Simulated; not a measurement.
Level of theory: DFT PBE, scalar-relativistic, plane waves, PAW. Settings: cutoff 420 eV, Γ-centred meshes spaced at most about 0.3 Å⁻¹, and about 0.25 Å⁻¹ or finer for metals (2π included), Gaussian smearing. No spin polarisation.

All energies are static (0 K, no zero-point motion).

Task: Which of these relaxed structures of ScAlSbP3 is the lowest in energy?
A.

```
Sc Al Sb P
1.0
     5.26586    0.00000    0.00000
    -2.63293    4.56037    0.00000
     0.00000    0.00000   10.35492
Sc Al Sb P
2 2 2 6
Direct
  0.00000 0.00000 0.00000
  0.00000 0.00000 0.50000
  0.66667 0.33333 0.00000
  0.33333 0.66667 0.00000
  0.66667 0.33333 0.50000
  0.33333 0.66667 0.50000
  0.50000 0.50000 0.80778
  0.50000 0.00000 0.80778
  0.00000 0.50000 0.80778
  0.50000 0.50000 0.19222
  0.50000 0.00000 0.19222
  0.00000 0.50000 0.19222
```

B.

```
Sc Al Sb P
1.0
     4.86858    0.00000    0.00000
     0.00000    3.48724    4.20856
     0.00000   -3.48724    4.20856
Sc Al Sb P
1 1 1 3
Direct
  0.00000 0.24536 0.24536
  0.00000 0.80475 0.80475
  0.50000 0.96151 0.96151
  0.00000 0.53802 0.53802
  0.50000 0.06947 0.39607
  0.50000 0.39607 0.06947
```

C.

```
Sc Al Sb P
1.0
     5.30177    0.00000    0.00000
    -2.65089    4.59147    0.00000
     0.00000    0.00000    5.24320
Sc Al Sb P
1 1 1 3
Cartesian
  0.0000 0.0000 0.0000
  2.6509 1.5305 0.0000
  0.0000 3.0610 0.0000
  3.7603 2.1710 2.6216
  1.5415 2.1710 2.6216
  2.6509 0.2495 2.6216
```

Result: B. The next of these, A, lies 132 meV/atom higher. Forms: B Amm2; A P6/mmm; C P-6m2. Counting P or Sb atoms around Al and Sc (for each partner element, those within 1.25 times its shortest distance or 1.15 times the sum of covalent radii, where it is the nearest in units of that sum or under 1.3; a plus sign parts groups by distance over the sum of covalent radii; the shortest distance is added where it exceeds 1.18 times the sum of covalent radii; a slash parts the counts of unlike sites): B has Sc 5+2, Al 3; A has Sc 6/12 from 3.3 Å, Al 6; C has Sc 3, Al 9. B holds P–P pairs (shortest 2.28 Å); A holds Sb–Sb nets (shortest 3.04 Å); C holds P–P units of three or more atoms (shortest 2.22 Å). All come from invented guesses. The lowest form computed isn't among them: it has space group P4/mmm (No. 123), 20.6 Å³/atom and lies 84 meV/atom below the best shown. Even the lowest of the cells shown lies +0.03 eV/atom against the elements.

Weakly bound directions are ill-defined at this level, which has no dispersion term (P6/mmm), and this can change margins and order among such cells. Spin–orbit coupling, which can matter for Sb, is left out. Cells relaxed within their symmetry can be saddle points. Some types were kept out of the candidates beforehand, so the set may lack a known form.
